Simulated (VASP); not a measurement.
ZrS2, 3 atoms in the cell. The cell holds a slab with vacuum, 3 atoms: a = 3.541 Å, b = 3.541 Å, c = 32.000 Å, α = 90.00°, β = 90.00°, γ = 120.00°. The cell was built by a generator and needn't be a form met in nature.

- Program: VASP 6.6.1
- Task: single point
- Functional: PBE
- Dispersion: D3(BJ)
- Potentials or basis: VASP PAW PBE potentials, release 64 (Zr_sv, S)
- Cutoff: 520 eV
- k mesh: 9 × 9 × 1
- Occupations: gaussian, width 0.02 eV
- Spin: no spin polarisation
- Dipole correction: yes
- Further INCAR settings: ALGO = Normal; EDIFF = 1e-07; NBANDS = 19

Potentials or basis: VASP PAW PBE potentials, release 64 (Zr_sv, S).

Launch:

```console
$ cat potpaw_PBE.64/Zr_sv/POTCAR potpaw_PBE.64/S/POTCAR > POTCAR
$ mpirun -np 1 vasp_std > vasp.out
```

Hardware: 1 thread of Intel(R) Xeon(R) Platinum 8259CL CPU @ 2.50GHz (Skylake/Cascade Lake) (shared host).

Task: Estimate the wall time of this run.

Result: It took 5.7 min on 1 thread of Intel(R) Xeon(R) Platinum 8259CL CPU @ 2.50GHz (Skylake/Cascade Lake), with other jobs on the host, peak memory 0.48 GiB. Counts: scf iterations 24, k points 12.
